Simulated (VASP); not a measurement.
**Mg$_{2}$Sn in VASP 6.6.1, single-point calculation**

INCAR

```
SIGMA = 0.02
NBANDS = 16
LREAL = .FALSE.
PREC = Accurate
ENCUT = 520
LCHARG = .FALSE.
ISMEAR = -1
NELM = 61
LWAVE = .FALSE.
LASPH = .TRUE.
GGA = PE
EDIFF = 1E-9
IBRION = -1
ISIF = 2
NSW = 0
```

KPOINTS

```
KPOINTS created by Atomic Simulation Environment
0
Gamma
2 2 2
0 0 0
```

POSCAR

```
Sn Mg
 1.0000000000000000
     0.0000000000000000    3.3799352820999999    3.3123365763999999
     3.3799352820999999    0.0000000000000000    3.3123365763999999
     3.3799352820999999    3.3799352820999999    0.0000000000000000
 Sn  Mg
   1   2
Cartesian
  0.0000000000000000  0.0000000000000000  0.0000000000000000
  1.6899676410500000  1.6899676410500000  1.6561682881999999
  5.0699029231500008  5.0699029231500008  4.9685048646000007
```

The recommended PBE PAW datasets give the neutral cell 18 valence electrons.

Command

```
mpirun -np 1 vasp_std
```

OSZICAR

```
N       E                     dE             d eps       ncg     rms          rms(c)
DAV:   1     0.984882153276E+02    0.98488E+02   -0.84262E+03   128   0.117E+03
DAV:   2     0.237112142185E+01   -0.96117E+02   -0.92776E+02   136   0.320E+02
DAV:   3    -0.558157187138E+01   -0.79527E+01   -0.79381E+01   168   0.763E+01
DAV:   4    -0.578809820133E+01   -0.20653E+00   -0.20647E+00   160   0.132E+01
DAV:   5    -0.579702755141E+01   -0.89294E-02   -0.89290E-02   192   0.258E+00    0.408E+00
DAV:   6    -0.536678681693E+01    0.43024E+00   -0.46476E-01   168   0.300E+00    0.193E+00
DAV:   7    -0.535098057722E+01    0.15806E-01   -0.10858E-01   152   0.282E+00    0.928E-01
DAV:   8    -0.534347756917E+01    0.75030E-02   -0.20697E-02   184   0.131E+00    0.667E-01
DAV:   9    -0.534998603433E+01   -0.65085E-02   -0.78067E-03   144   0.110E+00    0.141E-01
DAV:  10    -0.535063701541E+01   -0.65098E-03   -0.17597E-03   160   0.524E-01    0.786E-02
DAV:  11    -0.535112620918E+01   -0.48919E-03   -0.54023E-04   128   0.134E-01    0.523E-02
DAV:  12    -0.535113710660E+01   -0.10897E-04   -0.14572E-04   176   0.646E-02    0.290E-02
DAV:  13    -0.535113241557E+01    0.46910E-05   -0.36171E-05   128   0.301E-02    0.621E-03
DAV:  14    -0.535113257007E+01   -0.15450E-06   -0.20587E-06   192   0.760E-03    0.769E-04
DAV:  15    -0.535113280546E+01   -0.23539E-06   -0.13879E-07   152   0.218E-03    0.553E-04
DAV:  16    -0.535113292418E+01   -0.11872E-06   -0.31965E-08   200   0.795E-04    0.271E-04
DAV:  17    -0.535113293333E+01   -0.91507E-08   -0.23692E-09   184   0.265E-04    0.303E-05
DAV:  18    -0.535113292790E+01    0.54308E-08   -0.14811E-10   144   0.760E-05    0.843E-06
DAV:  19    -0.535113292646E+01    0.14361E-08   -0.29287E-11   152   0.322E-05    0.731E-06
DAV:  20    -0.535113292665E+01   -0.18599E-09   -0.80037E-12   120   0.164E-05
   1 F= -.53511329E+01 E0= -.53445393E+01  d E =-.131872E-01
```

Standard output (part)

```
POSCAR found type information on POSCAR SnMg
 POSCAR found :  2 types and       3 ions
 LDA part: xc-table for (Slater+PW92), standard interpolation
 POSCAR, INCAR and KPOINTS ok, starting setup
 WAVECAR not read
 entering main loop
```

From OUTCAR

```
k-points           NKPTS =      4   k-points in BZ     NKDIM =      4   number of bands    NBANDS=     16

   NELECT =      18.0000    total number of electrons

   dimension x,y,z NGX =    36 NGY =   36 NGZ =   36
   dimension x,y,z NGXF=    72 NGYF=   72 NGZF=   72

  energy-cutoff  :      520.00
  volume of cell :       75.68
      direct lattice vectors                 reciprocal lattice vectors
     0.000000000  3.379935282  3.312336576    -0.147931827  0.147931827  0.150950843
     3.379935282  0.000000000  3.312336576     0.147931827 -0.147931827  0.150950843
     3.379935282  3.379935282  0.000000000     0.147931827  0.147931827 -0.150950843

 k-points in reciprocal lattice and weights: KPOINTS created by Atomic Simulation Env
   0.00000000  0.00000000  0.00000000       0.125
   0.50000000 -0.00000000  0.00000000       0.500
   0.50000000  0.50000000  0.00000000       0.125
   0.50000000  0.00000000  0.50000000       0.250

 E-fermi :   4.4452

 k-point     1 :       0.0000    0.0000    0.0000
  band No.  band energies     occupation
      1     -16.5373      2.00000
      2     -16.5373      2.00000
      3     -16.5192      2.00000
      4     -16.5080      2.00000
      5     -16.4866      2.00000
      6      -4.7207      2.00000
      7       4.4637      0.56811
      8       4.4637      0.56810
      9       4.5036      0.10243
     10       6.0611      0.00000
     11       6.6181      0.00000
     12       6.6864      0.00000
     13       6.6864      0.00000
     14       8.6890      0.00000
     15       9.8275      0.00000
     16      10.0619      0.00000

 k-point     2 :       0.5000   -0.0000    0.0000
  band No.  band energies     occupation
      1     -16.5355      2.00000
      2     -16.5336      2.00000
      3     -16.5173      2.00000
      4     -16.5071      2.00000
      5     -16.4857      2.00000
      6      -3.4248      2.00000
      7      -0.3954      2.00000
      8       3.5752      2.00000
      9       3.6935      2.00000
     10       5.2279      0.00000
     11       6.6515      0.00000
     12       6.7873      0.00000
     13       8.5524      0.00000
     14      11.3399      0.00000
     15      11.5591      0.00000
     16      12.2305      0.00000

 k-point     3 :       0.5000    0.5000    0.0000
  band No.  band energies     occupation
      1     -16.5296      2.00000
      2     -16.5296      2.00000
      3     -16.5230      2.00000
      4     -16.5106      2.00000
      5     -16.4829      2.00000
      6      -2.8618      2.00000
      7      -0.0959      2.00000
      8       2.2718      2.00000
      9       2.2718      2.00000
     10       4.2603      1.99981
     11       4.6055      0.00066
     12      11.7753      0.00000
     13      11.7753      0.00000
     14      11.9253      0.00000
     15      12.6776      0.00000
     16      12.6776      0.00000

 ...

  Total        2.4404739      2.4404739      2.1136688      0.0000000      0.0000000     -0.0000000
  in kB       51.6658438     51.6658438     44.7472443      0.0000000      0.0000000     -0.0000000
  external PRESSURE =      49.3596439 kB  Pullay stress =       0.0000000 kB

 POSITION                                       TOTAL-FORCE (eV/Angst)
 -----------------------------------------------------------------------------------
      0.00000      0.00000      0.00000        -0.000000      0.000000      0.000000
      1.68997      1.68997      1.65617         0.000000     -0.000000      0.000000
      5.06990      5.06990      4.96850        -0.000000     -0.000000     -0.000000
 -----------------------------------------------------------------------------------
    total drift:                               -0.000000      0.000000      0.000000

  FREE ENERGIE OF THE ION-ELECTRON SYSTEM (eV)
  ---------------------------------------------------
  free  energy   TOTEN  =        -5.3511329266 eV

  energy  without entropy=       -5.3379456874  energy(sigma->0) =       -5.34453931
```

It converged. Results: gap between bands v and c on the k mesh -0.24 eV (bands overlap: a metal); least direct gap on the k mesh 1.53 eV; pressure 4.9 GPa. Band v is the last that the valence electrons fill when counted band by band, and c is the next.

These settings aren't sound, so the numbers aren't properties of the crystal.

On sound settings PBE gives a gap of -0.32 eV on its mesh and a pressure of 1.9 GPa for the intended cell.

The run took about 13 s on one core of a shared host (Intel Xeon Platinum 8488C) and held 0.19 GiB at most.
